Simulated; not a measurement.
# EuCl2 (Fm-3m): a series of runs, part 3 of 3

The steps go on from the part before.

### Step 6. Single point, PBE+U, collinear spin, random start

Contents of input.yaml:

```yaml
crystal:
  lattice:
    - [0.0, 3.57117409, 3.57117409]
    - [3.57117409, 0.0, 3.57117409]
    - [3.57117409, 3.57117409, 0.0]
  atoms:
    - { symbol: Eu, position: [0.0, 0.0, 0.0], spin: -2.89 }
    - { symbol: Cl, position: [0.25, 0.25, 0.25] }
    - { symbol: Cl, position: [0.75, 0.75, 0.75] }
hamiltonian:
  xc: pbe
  pseudopotentials: { kind: paw }
  hubbard: { sites: [{ species: Eu, l: f, u_eff: 7.0 }] }
magnetization:
  spin_polarized: true
kpoints:
  mp_grid: { grid: [5, 5, 5] }
scf:
  occupations: { method: gaussian, width: 0.05 }
output:
  forces: true
  stress: true
  eigenvalues: true
```

Potentials or basis: built-in PAW.

The run is started by

```bash
dft run input.yaml --threads 2 --pin off --max-ram 5632MiB --backend cpu --events-out ev --progress --plain --runs-dir out
```

The log of the run:

```text
Warning: RAYON_NUM_THREADS=2 ignored (pool sized by the plan → 2); use --threads N
Eu: projections on atomic orbitals take those of the free atom [Kr 4d10] 4f7 5s2 5p6 5d0 6s2, of charge +0.00 (hamiltonian.pseudopotentials.projection_atoms); the dataset's partial waves leave at most 1.0e-3 of an orbital's norm unspanned inside its sphere
Cl: projections on atomic orbitals take those of the free atom [Ne] 3s2 3p5, of charge +0.00 (hamiltonian.pseudopotentials.projection_atoms); the dataset's partial waves leave at most 2.1e-7 of an orbital's norm unspanned inside its sphere
band count auto-derived: 23 (N_el = 31.0; filled up to band 16; 21 by the electrons, moments and atoms)
Engine: dft, aarch64-unknown-linux-gnu
Pseudopotentials: kind: paw
Pseudopotential: Eu, paw, valence charge 17, recommended cutoff 420 eV (normal), Eu.paw
Pseudopotential: Cl, paw, valence charge 7, recommended cutoff 420 eV (normal), Cl.paw
Functional definition: PBE
  parameter kappa = 0.804
  parameter beta = 0.06672455060314922
  exchange = pbe_x(kappa = kappa, mu = beta*pi^2/3)
  correlation = pbe_c(beta = beta)
Crystal: 3 atoms, lattice volume = 91.088 Å³
Basis set: ecut = 420 eV, 1807 PW (Γ), exchange–correlation on 72×72×72 points (8 copies of the dense FFT grid, shifted against one another)
Bands: 27, of which v1, the nominal top of the filled ones, is band 16 counted from 1 (15 counted from 0)
Symmetry: 48 space group operations
Space group: Fm-3m (ITA 225), of the structure as read, at distance tolerance 4.5e-5 Å
[... 57 lines left out ...]
  E_vxc        = -444.849039  (∫ρ·V_xc dr)
  E_hubbard    = 0.053250  (on-site DFT+U / exact-exchange correction)
  E_vhub       = -24.416259  (the Hubbard potential's part of the band-sum identity)
  E_paw        = -7712.808055  (= ΣΔE_a)
  E_vpaw       = -224.494872  (= ΣTr[D̂ρ^β])
  E_aug_tail   = 0.000180  (compensation charges beyond the density's cutoff)
  E_ewald      = -2281.066204
  E_smearing   = -0.000000  (= −TS)
  E_closure    = 0.000000  (closes the sum)
  Σ components = -10932.526625   (vs F -10932.526625, Δ=0.00e0)
--- Forces (eV/Å), atoms counted from 1 ---
  atom   1  Eu     0.00000000    -0.00000000    -0.00000000
  atom   2  Cl     0.00000000     0.00000000     0.00000000
  atom   3  Cl     0.00000000     0.00000000     0.00000000
  max |Σ_I F_I| component: 8.67e-19 eV/Å
--- Stress (GPa, compression-positive) ---
       -1.547705       0.000000      -0.000000
       -0.000000      -1.547705       0.000000
       -0.000000       0.000000      -1.547705
  P = ⅓ Tr σ = -1.5477 GPa (-15.477 kbar)
--- Band table (eV; the first three rows and the last of 20) ---
  k-point 0 ↑: bands = ["-31.3622", "-11.0075", "-11.0075", "-11.0075", "-9.6782", "-8.9547", "1.5131", "1.5131", "1.5131", "3.1415", "3.1415", "3.1415", "8.5608", "9.6224", "9.6224", "12.6077", "12.6077", "12.6077", "12.7525", "12.7525", "12.7525", "15.2824", "15.2824", "15.2824", "15.3082", "15.3506", "15.3506"]
  k-point 1 ↑: bands = ["-31.3616", "-11.1308", "-11.0120", "-11.0120", "-9.4835", "-9.0163", "1.6479", "1.6479", "1.7551", "2.7486", "2.9621", "2.9621", "9.3525", "9.8774", "9.8774", "11.3842", "12.1839", "12.1839", "13.1277", "13.4870", "13.4870", "15.1943", "15.1943", "15.2822", "15.2851", "15.3256", "15.3445"]
  k-point 2 ↑: bands = ["-31.3606", "-11.2784", "-11.0193", "-11.0193", "-9.3392", "-8.9863", "1.9470", "1.9470", "2.0808", "2.2776", "2.6140", "2.6140", "10.1808", "10.1808", "10.4925", "11.5327", "11.9107", "12.0238", "12.0238", "14.6119", "14.6119", "14.9951", "14.9951", "15.1921", "15.2894", "15.3220", "15.3603"]
  k-point 9 ↓: bands = ["-34.5188", "-13.4469", "-13.4116", "-13.3762", "-9.2300", "-9.1849", "1.1924", "1.4539", "2.0382", "2.4379", "2.7683", "3.0538", "3.5569", "3.5734", "3.5944", "3.6350", "3.6537", "3.6582", "4.0272", "9.1090", "9.6665", "10.0390", "10.0968", "10.7305", "11.7645", "12.9424", "14.2284"]
Occupation matrices written to <dir>
```

Wall time 14 s (2 threads of Arm Neoverse V1, shared host); peak memory 0.37 GiB.

Results:

```yaml
Free_energy: -10932.5266 eV
Pressure: -1.5 GPa
Band_gap_on_the_k_mesh: 4.16 eV, indirect (least direct gap 4.34 eV)
Net_moment: -7.00 μB per cell
Absolute_moment: 7.09 μB per cell
Site_moments: Eu -6.91; Cl +0.02 μB
```

Levels at points of the mesh, in eV from the valence-band top:
Spin up:
| k point | band 9 | band 10 | band 11 | band 12 | band 13 | band 14 | band 15 | band 16 |
| --- | --- | --- | --- | --- | --- | --- | --- | --- |
| (0.00, 0.00, 0.00) | -2.60 | -0.97 | -0.97 | -0.97 | 4.44 | 5.51 | 5.51 | 8.49 |
Spin down:
| k point | band 15 | band 16 | band 17 | band 18 | band 19 | band 20 | band 21 | band 22 | band 23 | band 24 |
| --- | --- | --- | --- | --- | --- | --- | --- | --- | --- | --- |
| (0.00, 0.00, 0.00) | -0.53 | -0.47 | -0.18 | -0.18 | -0.18 | 4.16 | 4.83 | 4.83 | 7.62 | 7.62 |

Eigenvalues of the final occupation matrices:
```tsv
site	spin	trace	eigenvalues
site 1	1	0.01	0.00 0.00 0.00 0.00 0.00 0.00 0.00
site 1	2	7.00	1.00 1.00 1.00 1.00 1.00 1.00 1.00
```

Caveat: the magnetic or orbital state may not be the lowest; odd divisions of the mesh miss points on the zone boundary, where band edges often lie, so the gap on the mesh can be too wide; spin-orbit coupling is left out, which moves the levels of the heavy elements; a cell with one magnetic atom can't hold antiferromagnetic order, which such compounds often take. The state reached can hang on the start; a lower one may exist.

### Step 7. Overview

```tsv
level	spin	U	fixed moment (μB)	gap on the mesh (eV)	pressure (GPa)	moment (μB)
LDA+U	collinear, program default start	Eu f U = 3 eV	-	2.16	-5.5	7.00
LDA+U	collinear, ferromagnetic start	Eu f U = 5 eV	2	-	-7.5	2.00
PBE+U	collinear, ferromagnetic start	Eu f U = 4 eV	2	-	-2.6	2.00
LDA+U	collinear, random start	Eu f U = 5 eV	-	3.04	-5.4	7.00
PBE+U	collinear, random start	Eu f U = 7 eV	-	4.16	-1.5	7.00
```

Alike in all rows: task single point; potentials or basis built-in PAW; cell as given; k mesh 5 × 5 × 5; cutoff (eV) 420; smearing gaussian 0.05 eV.

On the cell as given the gap runs from 2.16 eV (LDA+U) to 4.16 eV (PBE+U). The pressure there spans -7.5 GPa (LDA+U) to -1.5 GPa (PBE+U); a positive pressure means that this level wants a larger cell, a negative one a smaller.

Caveats: the magnetic or orbital state may not be the lowest; spin-orbit coupling is left out, which moves the levels of the heavy elements; a cell with one magnetic atom can't hold antiferromagnetic order, which such compounds often take; odd divisions of the mesh miss points on the zone boundary, where band edges often lie, so the gap on the mesh can be too wide (some runs); the PAW data sets come from PBE, with cores solved anew for the run's functional, which leaves a small shift of forces and pressure (some runs); the total moment is fixed, so each spin has its own Fermi level (some runs); the thresholds are loose for stress (some runs).

Total energies depend on the potentials used, so only differences within one code and one set of settings carry meaning.
